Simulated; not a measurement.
Method: DFT PBE, scalar-relativistic, plane waves, PAW. All cells share a 420 eV cutoff and Γ-centred k meshes spaced at most about 0.3 Å⁻¹ (about 0.25 or finer for metals, 2π included). No spin polarisation.

All energies are static (0 K, no zero-point motion).

**Question.** Order these relaxed structures of Rb3Sr2P3 by energy, lowest first, with the energy over the lowest of them.
A.

```
CELL_PARAMETERS angstrom
2.58268 1.49111 12.39243
-2.58268 1.49111 12.39243
0.00000 -2.98222 12.39243
ATOMIC_POSITIONS crystal
Rb 0.23078 0.23078 0.23078
Rb 0.75923 0.75923 0.75923
Rb 0.63628 0.63628 0.63628
Sr 0.04038 0.04038 0.04038
Sr 0.49300 0.49300 0.49300
P 0.12764 0.12764 0.12764
P 0.86036 0.86036 0.86036
P 0.35234 0.35234 0.35234
```

B.

```
CELL_PARAMETERS angstrom
5.68748 0.00000 0.00000
0.00000 5.68748 0.00000
0.00000 0.00000 9.89870
ATOMIC_POSITIONS crystal
Rb 0.00000 0.00000 0.95185
Rb 0.50000 0.00000 0.28038
Rb 0.00000 0.50000 0.28038
Sr 0.50000 0.50000 0.77997
Sr 0.00000 0.00000 0.59052
P 0.50000 0.50000 0.09224
P 0.50000 0.00000 0.65658
P 0.00000 0.50000 0.65658
```

C.

```
CELL_PARAMETERS angstrom
5.27658 -2.60691 0.00000
5.27658 2.60691 0.00000
-2.02522 0.00000 9.71202
ATOMIC_POSITIONS crystal
Rb 0.70478 0.70478 0.28938
Rb 0.26394 0.26394 0.70400
Rb 0.36707 0.36707 0.13318
Sr 0.99836 0.99836 0.88673
Sr 0.56421 0.56421 0.57935
P 0.91612 0.91612 0.58498
P 0.02164 0.02164 0.40360
P 0.66312 0.66312 0.91878
```

**Answer.** C (0 meV/atom), A (181 meV/atom), B (241 meV/atom). Forms: C Cm; A R3m; B P4mm. Counting P atoms around Rb and Sr (those within 1.25 times the shortest such distance or 1.15 times the sum of covalent radii; a plus sign parts nearer from farther groups; the shortest distance is added where it exceeds 1.18 times the sum of covalent radii; a slash parts the counts of unlike sites): C has Rb 5/6, Sr 3+1/5+1; A has Rb 3/3+1/3+4, Sr 4/6; B has Rb 2+1/8 from 4.1 Å, Sr 4/5. C holds P–P pairs (shortest 2.30 Å) (bonds between like non-metal atoms; other contacts aren't counted). Origin: A and B, invented; C, invented, then shaken at random and relaxed again.

Cells relaxed within their symmetry can be saddle points. Some types were kept out of the candidates beforehand, so the set may lack a known form.
